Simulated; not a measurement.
Theory: DFT PBE, scalar-relativistic, plane waves, PAW, and for the lanthanide a 4f-in-core norm-conserving potential. Settings: cutoff 690 eV, Γ-centred meshes spaced at most about 0.3 Å⁻¹, and about 0.25 Å⁻¹ or finer for metals (2π included), Gaussian smearing. No spin polarisation in the final relaxations.

These are static total energies at zero pressure. All come from trial cells, and lower structures may exist.

Question: Order these relaxed structures of Ba3Tb by energy, lowest first, with the energy over the lowest of them.
A.

```cif
data_structure
_symmetry_space_group_name_H-M 'Pm-3m'
_symmetry_Int_Tables_number 221
_cell_length_a 5.8941
_cell_length_b 5.8941
_cell_length_c 5.8941
_cell_angle_alpha 90.000
_cell_angle_beta 90.000
_cell_angle_gamma 90.000
_cell_volume 204.77
loop_
_atom_site_label
_atom_site_type_symbol
_atom_site_symmetry_multiplicity
_atom_site_Wyckoff_symbol
_atom_site_fract_x
_atom_site_fract_y
_atom_site_fract_z
_atom_site_occupancy
Ba1 Ba 3 c 0.50000 0.50000 0.00000 1
Tb1 Tb 1 a 0.00000 0.00000 0.00000 1
```

B.

```cif
data_structure
_symmetry_space_group_name_H-M 'R-3c:H'
_symmetry_Int_Tables_number 167
_cell_length_a 10.5071
_cell_length_b 10.5071
_cell_length_c 13.2995
_cell_angle_alpha 90.000
_cell_angle_beta 90.000
_cell_angle_gamma 120.000
_cell_volume 1271.55
loop_
_atom_site_label
_atom_site_type_symbol
_atom_site_symmetry_multiplicity
_atom_site_Wyckoff_symbol
_atom_site_fract_x
_atom_site_fract_y
_atom_site_fract_z
_atom_site_occupancy
Ba1 Ba 18 e 0.58233 0.66667 0.91667 1
Tb1 Tb 6 b 0.33333 0.66667 0.16667 1
```

C.

```cif
data_structure
_symmetry_space_group_name_H-M 'Fm-3m'
_symmetry_Int_Tables_number 225
_cell_length_a 9.3581
_cell_length_b 9.3581
_cell_length_c 9.3581
_cell_angle_alpha 90.000
_cell_angle_beta 90.000
_cell_angle_gamma 90.000
_cell_volume 819.52
loop_
_atom_site_label
_atom_site_type_symbol
_atom_site_symmetry_multiplicity
_atom_site_Wyckoff_symbol
_atom_site_fract_x
_atom_site_fract_y
_atom_site_fract_z
_atom_site_occupancy
Ba1 Ba 4 a 0.00000 0.00000 0.00000 1
Ba2 Ba 8 c 0.25000 0.25000 0.75000 1
Tb1 Tb 4 b 0.50000 0.00000 0.00000 1
```

Answer: C (0 meV/atom), A (23 meV/atom), B (112 meV/atom). Forms: C BiF3 (D0_3) type, Fm-3m; A Cu3Au (L1_2) type, Pm-3m; B R-3c. Counting all near atoms (those within 1.25 times the shortest distance at each site; a plus sign parts nearer from farther groups): C has Ba 8+6, Tb 8+6; A has Ba 12, Tb 12; B has Ba 2+12, Tb 12. Even the lowest lies +0.21 eV/atom against the elements.

Cells relaxed within their symmetry can be saddle points. Some candidate types were left out of the draw beforehand, so a known form may be missing.

The lanthanide is trivalent by construction, without f bands, f moments or other valences. The reference runs of the other elements, and any phases without the lanthanide, used 420 eV, which shifts energies against them by under 10 meV/atom. The lanthanide's reference is the lowest of its hcp, dhcp and fcc cells.

Cost: 3 of the runs behind this (PBE cell relaxation; inputs of 4 to 8 atoms) needed 2.4 to 28 min of wall time each, on one thread of Intel Xeon at 2.5 GHz (Skylake/Cascade Lake). Launch command: `dft run input.yaml --threads 1 --pin off --max-ram 2560MiB --backend cpu --events-out ev --progress --plain --runs-dir out`. The hosts were shared with other jobs. The program was a development build.
